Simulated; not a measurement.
input.yaml

```yaml
crystal:
  lattice:
    - [2.9208326038, 0.0, 0.0]
    - [0.0, 2.9208326038, 0.0]
    - [0.0, 0.0, 2.9208326038]
  atoms:
    - { symbol: Hg, position: [0.0, 0.0, 0.0] }
hamiltonian:
  xc: pbe
  pseudopotentials:
    kind: paw
    paw:
      Hg: "pseudopotentials/Hg.paw"
basis:
  ecutwfc: 420
  fft_grid_basis: typed
kpoints:
  mp_grid: { grid: [11, 11, 11], shift: [0, 0, 0] }
magnetization:
  spin_polarized: false
scf:
  occupations: { method: fermi_dirac, width: 0.1 }
relax:
  max_steps: 60
  f_tol: 0.01
  cell: {}
```

Output

```
Engine: dft, x86_64-unknown-linux-gnu
Pseudopotentials: kind: paw
Pseudopotential: Hg, paw, valence charge 20, recommended cutoff 420 eV (normal) 
Functional definition: PBE
  parameter kappa = 0.804
  parameter beta = 0.06672455060314922
  exchange = pbe_x(kappa = kappa, mu = beta*pi^2/3)
  correlation = pbe_c(beta = beta)
Crystal: 1 atoms, lattice volume = 24.918 Å³
Basis set: ecut = 420 eV, 461 PW (Γ), exchange–correlation on 40×40×40 points (8 copies of the dense FFT grid, shifted against one another)
Bands: 14, of which v1, the nominal top of the filled ones, is band 10 counted from 1 (9 counted from 0)
Symmetry: 48 space group operations
Space group: Pm-3m (ITA 221), of the structure as read, at distance tolerance 2.9e-5 Å
k-points: 56 of 1331
Non-local potential: Hg, projectors of the file, l = 0: 3, l = 1: 2, l = 2: 2, l = 3: 1
PAW form: soft (Blöchl's): semilocal exchange-correlation on the pseudo side does not see the compensation charge
PAW one-centre angular grid: Hg, 590 points (default); XC on 64 Gauss nodes
Initial density: superposition of atomic densities (neutral atoms: chi_scale 0, normalization atom), corrected by the library's trained network
Initial wavefunctions: pseudopotential atomic-orbital guess
Functional: x = pbe(κ = 0.804, μ = 0.2195149727645171), c = pbe(β = 0.06672455060314922)
SCF iter   1: F=—  HF=-13813.381842 eV  |F-HF|=—  |Δ(HF+E_count)|=         —  Δρ=8.59e-4  dr2=1.63e-4  ethr=1.77e-3  ⟨swp⟩=5.2  Hψ=4000  notcnv=0
SCF iter   2: F=—  HF=-13813.382388 eV  |F-HF|=—  |Δ(HF+E_count)|=   5.46e-4  Δρ=4.53e-4  dr2=4.74e-5  ethr=8.13e-7  ⟨swp⟩=2.6  Hψ=1742  notcnv=0
SCF iter   3: F=—  HF=-13813.382411 eV  |F-HF|=—  |Δ(HF+E_count)|=   2.25e-5  Δρ=7.24e-5  dr2=1.65e-6  ethr=2.37e-7  ⟨swp⟩=2.0  Hψ=1083  notcnv=0
iter 4 did not close the SCF: its close was put off for the readings that it lacked (scf_convergence_deferred on its scf_iter line)
SCF iter   4: F=-13813.382414 eV  HF=-13813.382414 eV  |F-HF|=4.27e-8  |Δ(HF+E_count)|=   2.61e-6  Δρ=1.15e-5  dr2=2.43e-8  ethr=8.23e-9  ⟨swp⟩=2.0  Hψ=1087  notcnv=0
iter 5 did not close the SCF: its close was put off for the readings that it lacked (scf_convergence_deferred on its scf_iter line)
SCF iter   5: F=-13813.382414 eV  HF=-13813.382414 eV  |F-HF|=3.02e-10  |Δ(HF+E_count)|=   5.09e-8  Δρ=1.25e-6  dr2=4.34e-10  ethr=1.21e-10  ⟨swp⟩=2.0  Hψ=1103  notcnv=0
SCF iter   6: F=-13813.382414 eV  HF=-13813.382414 eV  |F-HF|=3.64e-12  |Δ(HF+E_count)|=  1.02e-10  Δρ=1.52e-7  dr2=3.72e-12  ethr=2.17e-12  ⟨swp⟩=1.0  Hψ=2164  notcnv=0
SCF 1 converged in 6 iterations: F = -13813.382414 eV  dr2 = 3.72e-12
...
Basis set: ecut = 420 eV, 587 PW (Γ), exchange–correlation on 48×48×48 points (8 copies of the dense FFT grid, shifted against one another)
Initial wavefunctions: pseudopotential atomic-orbital guess (no wavefunctions were taken with the density)
iter 1 solved again at ethr=2.37e-8 eV; its pass at ethr=3.10e-3 eV (dr2=4.75e-6 eV) is discarded
SCF iter   1: F=—  HF=-13813.445280 eV  |F-HF|=—  |Δ(HF+E_count)|=         —  Δρ=5.70e-4  dr2=4.78e-6  ethr=2.37e-8  ⟨swp⟩=3.1  Hψ=6284  notcnv=0
SCF iter   2: F=—  HF=-13813.446657 eV  |F-HF|=—  |Δ(HF+E_count)|=   1.38e-3  Δρ=2.85e-4  dr2=1.09e-6  ethr=2.37e-8  ⟨swp⟩=2.0  Hψ=1054  notcnv=0
SCF iter   3: F=—  HF=-13813.447087 eV  |F-HF|=—  |Δ(HF+E_count)|=   4.29e-4  Δρ=4.38e-5  dr2=1.67e-7  ethr=5.43e-9  ⟨swp⟩=2.5  Hψ=1245  notcnv=0
SCF iter   4: F=—  HF=-13813.447093 eV  |F-HF|=—  |Δ(HF+E_count)|=   6.30e-6  Δρ=1.52e-5  dr2=1.32e-8  ethr=8.34e-10  ⟨swp⟩=2.3  Hψ=1170  notcnv=0
SCF iter   5: F=—  HF=-13813.447094 eV  |F-HF|=—  |Δ(HF+E_count)|=   1.05e-6  Δρ=3.49e-6  dr2=9.29e-10  ethr=6.60e-11  ⟨swp⟩=2.3  Hψ=1133  notcnv=0
SCF iter   6: F=—  HF=-13813.447094 eV  |F-HF|=—  |Δ(HF+E_count)|=   5.55e-8  Δρ=4.46e-7  dr2=2.55e-11  ethr=4.65e-12  ⟨swp⟩=2.0  Hψ=1087  notcnv=0
SCF iter   7: F=-13813.447094 eV  HF=-13813.447094 eV  |F-HF|=1.09e-11  |Δ(HF+E_count)|=  6.48e-10  Δρ=1.92e-8  dr2=7.75e-14  ethr=1.00e-12  ⟨swp⟩=5.0  Hψ=3010  notcnv=0
SCF 5 converged in 7 iterations: F = -13813.447094 eV  dr2 = 7.75e-14
relax step   5: F+E_penalty+E_count = -13813.44709408 eV  Δ(F+E_penalty+E_count) = -9.896e-4 eV  max|allowed force component| = 0.000e0 eV/Å  Δτ_max = 0.0000 Å  P = +0.040 GPa  Ω = 29.629 Å³  stress off target by 3.96e-2 GPa  SCF on the basis re-selected at this cell (its energy is not comparable with the rows above)  (7 SCF iters)
basis re-selected at this cell: Δ(F+E_penalty+E_count) = -9.896e-4 eV, ΔP = +0.003 GPa vs the last step (what re-selecting the basis moved, of the pressure what is left beyond the Pulay correction that the steps carried, after the strain that the cell walked since its last selection, with what the two solves' SCF thresholds leave and, on support functions, any second-order correction that the steps lacked; it is no measure of the basis error at this ecutwfc). The dense FFT grid was sized anew with the basis: this SCF ran on 24×24×24 points, the steps before it on 20×20×20, so part of this shift can come from that change (see relax.cell in the input reference). This SCF's stress stands 3.96e-2 GPa from its target on what of the cell is left free (relax.cell.stress_tol is 5.00e-2 GPa) and its largest allowed force component is 0.00e0 eV/Å (relax.f_tol is 1.00e-2 eV/Å): within both
SCF converged after 7 iterations
Free energy (F): -13813.447094 eV
Harris-Foulkes:  -13813.447094 eV  (|F-HF|=1.09e-11)
Internal energy: -13813.435880 eV  (E = F + TS)
E sigma→0 (E₀):  -13813.441487 eV
Entropy (-TS):   -0.011214 eV (-11.214 meV/atom)
Fermi energy:    10.886750 eV
--- Per-component energies (eV) ---
  E_band       = -461.179261
  E_kinetic    = 604.227995
  E_local      = -2935.349543  (includes V_loc(G=0)·N_el)
  E_nonlocal   = 72.359384
  E_hartree    = 1251.458502
  E_xc         = -220.369283
  E_vxc        = -262.126553  (∫ρ·V_xc dr)
  E_paw        = -9945.089729  (= ΣΔE_a)
  E_vpaw       = -443.208474  (= ΣTr[D̂ρ^β])
  E_aug_tail   = 0.000923  (compensation charges beyond the density's cutoff)
  E_ewald      = -2640.674129
  E_smearing   = -0.011214  (= −TS)
  E_closure    = 0.000000  (closes the sum)
  Σ components = -13813.447094   (vs F -13813.447094, Δ=0.00e0)
--- Forces (eV/Å), atoms counted from 1 ---
  atom   1  Hg     0.00000000    -0.00000000    -0.00000000
  max |Σ_I F_I| component: 1.64e-32 eV/Å
--- Stress (GPa, compression-positive) ---
        0.039557       0.000000      -0.000000
       -0.000000       0.039557      -0.000000
       -0.000000      -0.000000       0.039557
  P = ⅓ Tr σ = 0.0396 GPa (0.396 kbar)
--- Relaxed structure (4 steps of the walk, 4 accepted, 1 SCFs on fresh bases) ---
  F+E_penalty+E_count = -13813.44709408 eV   max|allowed force component| = 0.000e0 eV/Å   (the final SCF, on the basis selected at the relaxed cell)
  cell:  # Å, volume = 29.6289 Å³
    - [3.094367257718438, 1.2839532962581578e-34, -2.0543252740130515e-33]
    - [1.1555579666323413e-33, 3.094367257718438, 0.0]
    - [-2.0543252740130515e-33, 0.0, 3.094367257718438]
  atoms:
    - { symbol: Hg, position: [0.0, 0.0, 0.0] }
```

Cost: the PBE relaxation behind this needed 8 s (wall time) on one thread (processor not recorded). The program was a development build.
